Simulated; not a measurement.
Computed with DFT PBE, scalar-relativistic, plane waves, PAW. Cutoff 420 eV, Γ-centred meshes of about 0.25 Å⁻¹ or finer for metals and 0.3 Å⁻¹ for insulators (2π included), Gaussian smearing. No spin polarisation.

Temperature and zero-point effects are left out.

Two relaxed structures of InGe₃O₃:

A.

```
CELL_PARAMETERS angstrom
5.52719 0.00000 0.00000
-2.76360 4.78669 0.00000
0.00000 0.00000 9.37526
ATOMIC_POSITIONS crystal
In 0.66667 0.33333 0.00000
In 0.33333 0.66667 0.00000
Ge 0.00000 0.65441 0.32561
Ge 0.34559 0.34559 0.32561
Ge 0.65441 0.00000 0.32561
Ge 0.65441 0.65441 0.67439
Ge 0.00000 0.34559 0.67439
Ge 0.34559 0.00000 0.67439
O 0.36082 0.36082 0.13306
O 0.00000 0.36082 0.86694
O 0.63918 0.00000 0.13306
O 0.00000 0.63918 0.13306
O 0.36082 0.00000 0.86694
O 0.63918 0.63918 0.86694
```

B.

```
CELL_PARAMETERS angstrom
3.59700 0.00000 0.00000
0.00000 3.59700 0.00000
0.00000 0.00000 19.18695
ATOMIC_POSITIONS crystal
In 0.50000 0.00000 0.44268
In 0.00000 0.50000 0.55732
Ge 0.50000 0.00000 0.94529
Ge 0.00000 0.50000 0.05471
Ge 0.00000 0.50000 0.81481
Ge 0.50000 0.00000 0.70441
Ge 0.00000 0.50000 0.29559
Ge 0.50000 0.00000 0.18519
O 0.50000 0.50000 0.00000
O 0.00000 0.00000 0.00000
O 0.50000 0.50000 0.76010
O 0.00000 0.00000 0.76010
O 0.00000 0.00000 0.23990
O 0.50000 0.50000 0.23990
```

Question: Which form is favoured at zero pressure, and by what margin per atom?

Answer: B is lower, by 14 meV/atom. A has space group P-31m (No. 162), 17.7 Å³/atom and no gap on its mesh; B has space group P4/nmm (No. 129), 17.7 Å³/atom and no gap. The shortest distance is 1.81 Å (Ge–O) in A and 2.08 Å (Ge–O) in B. In A, around In lie 6 O at 2.17 Å; around Ge lies 1 O at 1.81 Å; around O lie 1 Ge at 1.81 Å and 2 In at 2.17 Å. In B, In is surrounded by 4 In at 3.36 Å, 4 In at 3.60 Å, 4 Ge at 3.80 Å and 4 O at 4.29 Å; around Ge on its first site lie 4 O at 2.08 Å; around O on a site of symmetry -4m2 lie 4 Ge at 2.08 Å and 4 O at 2.54 Å; 3 more sites not described. Both come from trial cells of a structure search, whose lowest cell (Cm, 18.7 Å³/atom) lies 47 meV/atom below the lower of the two.

For metals, differences of a few meV/atom aren't resolved. Weakly bound directions are ill-defined at this level, which has no dispersion term (P-31m, P4/nmm), and this can change margins and order among such cells. Cells relaxed within their symmetry can be saddle points. Some structure types and database cells were kept out of the candidates from the start, so a known form may be missing.

Run times: 3 of the runs behind this (PBE cell relaxation; inputs of 7 to 14 atoms) needed 2.5 to 9.9 min of wall time each, on one thread of Intel Xeon 6975P-C (Granite Rapids). Launch command: `dft run input.yaml --threads 1 --pin off --max-ram 2560MiB --backend cpu --events-out ev --progress --plain --runs-dir out`. The hosts were shared, so the times are rough. The program was a development build.
